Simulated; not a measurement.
# Trial structures of Be3Se2O: starts and ends

All numbers below come from DFT PBE, scalar-relativistic, plane waves, PAW. Settings: cutoff 420 eV, Γ-centred meshes spaced at most about 0.3 Å⁻¹, and about 0.25 Å⁻¹ or finer for metals (2π included), Gaussian smearing. Collinear spin in cells that started with moments and kept them past the coarse steps, no spin elsewhere.

Each guess was relaxed in cell and atoms at zero pressure, within the symmetry of its start. All energies are static (0 K, no zero-point motion). Coordination counts O or Se atoms around Be (for each partner element, those within 1.25 times its shortest distance or 1.15 times the sum of covalent radii, where it is the nearest in units of that sum or under 1.3; a plus sign parts groups by distance over the sum of covalent radii; the shortest distance is added where it exceeds 1.18 times the sum of covalent radii; a slash parts the counts of unlike sites).

| guess | made from | start group | V start (Å³/atom) | end group | V end (Å³/atom) | coordination at the end | gap on mesh (eV) | largest moment (μB) | E over the lowest end (meV/atom) |
| --- | --- | --- | --- | --- | --- | --- | --- | --- | --- |
| 1 | Li3LaAs2 type | P-3m1 | 14.9 | ? | ? | ? | ? | ? | ? |
| 2 | random cell | P6/mmm | 16.6 | P6/mmm | 17.0 | Be 4 from 2.6 Å | 0 | - | 908 |
| 3 | random cell | P6mm | 15.6 | P6/mmm | 15.7 | Be 2 from 2.1 Å | 0 | - | 1073 |
| 4 | CsLi2F3 type | I4/mmm | 11.8 | I4/mmm | 13.9 | Be 2/4 | 1.20 | - | 474 |
| 5 | random cell | P6_3/mmc | 17.8 | P6_3/mmc | 18.5 | Be 3/4 | 1.05 | - | 0 |
| 6 | TmB2Ir3 type | P6/mmm | 14.1 | P6/mmm | 15.6 | Be 4 | 0 | 1.0 | 1292 |

Guess 1 as it starts:

```xyz
6
Lattice="3.9927 0.0000 0.0000 -1.9963 3.4578 0.0000 0.0000 0.0000 6.4728" Properties=species:S:1:pos:R:3 pbc="T T T"
Be    0.0000    0.0000    3.2364
Be    1.9963    1.1526    4.1390
Be    0.0000    2.3052    2.3337
Se    1.9963    1.1526    1.6896
Se    0.0000    2.3052    4.7832
O     0.0000    0.0000    0.0000
```

Question: Fill in the missing row: what does this guess relax into, and where does it rank?

Answer: It ends in space group P-3m1 (No. 164), with a = 3.544 Å, c = 6.817 Å, 12.4 Å³/atom and a gap of 0.21 eV, without spin. It lies 1.03 eV/atom over the lowest end, above guess 2 and below guess 3. Counting O or Se atoms around Be, this end has Be 3+1/6 from 2.8 Å and the lowest (guess 5) has Be 3/4.

```cif
data_structure
_symmetry_space_group_name_H-M 'P 1'
_symmetry_Int_Tables_number 1
_cell_length_a 3.5436
_cell_length_b 3.5436
_cell_length_c 6.8169
_cell_angle_alpha 90.000
_cell_angle_beta 90.000
_cell_angle_gamma 120.000
_cell_volume 74.13
loop_
_atom_site_label
_atom_site_type_symbol
_atom_site_fract_x
_atom_site_fract_y
_atom_site_fract_z
_atom_site_occupancy
Be1 Be 0.00000 0.00000 0.50000 1
Be2 Be 0.66667 0.33333 0.62019 1
Be3 Be 0.33333 0.66667 0.37981 1
Se1 Se 0.66667 0.33333 0.22636 1
Se2 Se 0.33333 0.66667 0.77364 1
O1 O 0.00000 0.00000 0.00000 1
```

Energies over the elements count from the elements' standard structures at the same level (O₂ as a molecule), with no fitted energy shifts.

Question: Is the lowest end bound against the elements?

Answer: Yes: its formation energy is −0.806 eV/atom. It lies below the elements, which doesn't yet make it stable against other compounds or structures.

Weakly bound directions are ill-defined at this level, which has no dispersion term (P6_3/mmc, P-3m1, P6/mmm at 15.7 Å³/atom), and this can change margins and order among such cells. Kohn–Sham gaps at this level usually fall short of measured ones. The zero gap of P6/mmm at 17.0 Å³/atom may come from the functional, which often closes small gaps. A magnetic state wasn't ruled out in cells without spin, among them P-3m1. The reference form of Se is held partly by dispersion forces, which this level lacks. Another magnetic order may lie lower. Cells relaxed within their symmetry can be saddle points. A lower structure may well exist outside this small set. Some structure types and database cells were kept out of the candidates from the start, so a known form may be missing.

Time and hardware: 6 of the runs behind this (PBE cell relaxation; inputs of 6 to 12 atoms) took 61 s to 5.6 min of wall time each (median 97 s), on one thread of Intel Xeon at 2.7 GHz. Launch command: `dft run input.yaml --threads 1 --pin off --max-ram 2560MiB --backend cpu --events-out ev --progress --plain --runs-dir out`. The hosts were shared with other jobs. The program was a development build.
